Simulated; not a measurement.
SnS:

```
CELL_PARAMETERS angstrom
1.85431 -2.65031 0.00000
1.85431 2.65031 0.00000
0.00000 0.00000 5.19418
ATOMIC_POSITIONS crystal
Sn 0.00000 0.00000 0.00000
S 0.50000 0.50000 0.50000
```

The cell was built by a generator and needn't be a form met in nature.

Program: an electronic-structure code. Alike in all runs: potentials or basis built-in PAW; cell as given; cutoff (eV) 420. Hardware: 2 threads of Arm Neoverse V2, with other jobs on the host.

Q: Order these runs on this cell by their wall time, lowest first.
A. task single point; level PBE; spin off; k mesh 9 × 9 × 5; smearing gaussian 0.011 eV
B. task band structure; level LDA; spin off; k mesh 9 × 9 × 5; smearing fermi-dirac 0.05 eV; points for each segment of the path 14
C. task band structure; level PBE; spin SOC, no magnetisation; k mesh 7 × 7 × 4; smearing fermi-dirac 0.05 eV; points for each segment of the path 14

A: A (2 s), B (4.3 s), C (18 s).
